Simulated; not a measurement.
All numbers below come from DFT PBE, scalar-relativistic, plane waves, PAW. Settings: cutoff 420 eV, Γ-centred meshes spaced at most about 0.3 Å⁻¹, and about 0.25 Å⁻¹ or finer for metals (2π included), Gaussian smearing. No spin polarisation.

All energies are static (0 K, no zero-point motion).

Question: Order these relaxed structures of BeZn₂TeS₂ by energy, lowest first, with the energy over the lowest of them.
A. Space group P4/mmm (No. 123), tetragonal, a = 5.486 Å, c = 4.523 Å. Be is surrounded by 4 Zn at 2.74 Å; around Zn lie 2 S at 2.26 Å, 2 Be at 2.74 Å and 2 Te at 2.74 Å; Te has 4 Zn at 2.74 Å; S has 2 Zn at 2.26 Å.
B. Space group P-6m2 (No. 187), hexagonal, a = 3.708 Å, c = 12.897 Å. Be has 2 S at 2.14 Å and 6 Zn at 2.48 Å; Zn has 3 S at 2.32 Å, 3 Be at 2.48 Å and 1 Zn at 2.50 Å; Te is surrounded by 6 Te at 3.71 Å and 2 S at 4.30 Å; S has 1 Be at 2.14 Å, 3 Zn at 2.32 Å, 6 S at 3.71 Å, 3 Zn at 4.01 Å, 6 Be at 4.28 Å, 1 S at 4.29 Å and 1 Te at 4.30 Å.
C. Space group P6/mmm (No. 191), hexagonal, a = 4.782 Å, c = 5.339 Å. Be has 2 Te at 2.67 Å and 6 Zn at 2.76 Å; Zn has 2 S at 2.67 Å, 3 Be at 2.76 Å and 3 Zn at 2.76 Å; Te has 2 Be at 2.67 Å and 6 S at 2.76 Å; around S lie 2 Zn at 2.67 Å, 3 Te at 2.76 Å and 3 S at 2.76 Å.

Answer: B (0 meV/atom), C (518 meV/atom), A (729 meV/atom). Counting S or Te atoms around Be and Zn (for each partner element, those within 1.25 times its shortest distance or 1.15 times the sum of covalent radii, where it is the nearest in units of that sum or under 1.3; the shortest distance is added where it is long for a bond): B has Be 2, Zn 3; C has Be 2, Zn 2; A has Be 4 from 3.9 Å, Zn 4. All come from invented guesses. The lowest form computed isn't among them: it has space group P-4m2 (No. 115), 28.4 Å³/atom and lies 253 meV/atom below the best shown.

Weakly bound directions are ill-defined at this level, which has no dispersion term (P-6m2), and this can change margins and order among such cells. These runs have no spin–orbit coupling, which can matter for Te. Cells relaxed within their symmetry can be saddle points. Some candidate types were left out of the draw beforehand, so a known form may be missing.
